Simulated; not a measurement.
**Notes on a calculation: LaIr2Si2 (ThCr2Si2-type structure)**

**The experiment.** The Crystallography Open Database holds a cell as deposited of tetragonal LaIr2Si2 (space group I4/mmm), temperature not stated (1984): a, c = 4.094, 10.248 Å, 17.18 Å³/atom.

Level of theory: DFT, PBE, scalar-relativistic, no spin polarisation; plane waves to 420 eV with PAW datasets, Γ-centred 10×10×10 mesh, 0.05 eV Gaussian smearing. The datasets are the program's generated set soft_2.

The start was a prototype's sites filled with these elements; the Crystallography Open Database holds the compound in this structure.

The start, 1 % over the database's volume:

```
La Ir Si
1.0
    -2.02312    2.02312    5.29816
     2.02312   -2.02312    5.29816
     2.02312    2.02312   -5.29816
La Ir Si
1 2 2
Cartesian
  0.0000 0.0000 0.0000
  0.0000 2.0231 2.6491
  2.0231 0.0000 2.6491
  0.0000 0.0000 3.9630
  0.0000 0.0000 6.6333
```

The steps in volume:

```
run  level    k-mesh                    kind  V (Å³/atom)  P (GPa)  E − E(final) (meV/atom)  gap on the mesh (eV)
  1    PBE  10×10×10  cell and atoms relaxed        17.78      0.0                      0.0                 metal
```

The final structure (symmetry read at 0.01 Å). Symmetry: I4/mmm, No. 139, tetragonal system. The conventional cell has a = 4.141 Å, b = 4.141 Å, c = 10.368 Å, α = 90.00°, β = 90.00°, γ = 90.00°. La (site symmetry 4/mmm) has 8 Si at 3.21 Å and 8 Ir at 3.32 Å as nearest neighbours. Around Ir (site symmetry -4m2) lie 4 Si at 2.43 Å. Around Si (site symmetry 4mm) lie 4 Ir at 2.43 Å and 1 Si at 2.65 Å. (Neighbours are counted to 15 % beyond the shortest distance.)

At the final geometry the gap, band path included, is zero (metallic). The equation of state gives B0 = 142 GPa and B0′ = 6.4. Against the elements' standard states, run alike and uncorrected, the formation energy is -1.03 eV/atom. The runs in the table took roughly 4 core-minutes.

**What lies behind the numbers.**

With 53 valence electrons in the calculation's cell and no magnetic order, the bands, two electrons each, can't all be full or empty: band theory demands a metal. (Only strong correlation, outside this picture, could make a Mott insulator of it.)

**Against experiment.** PBE gives 4.141, 10.368 Å and 17.78 Å³/atom, +3.5 % in volume (+1.2 % in length) from the database's cell. PBE usually overestimates volumes by a few per cent. Spin–orbit coupling, left out, also moves the volume of such heavy elements' compounds.

Spin–orbit coupling, which matters for such heavy elements, is left out. Spin polarisation wasn't tried.

Hardware used for the timed runs behind this: 4 threads of AMD EPYC (Zen 3). The hosts were shared, and the program was a development build.
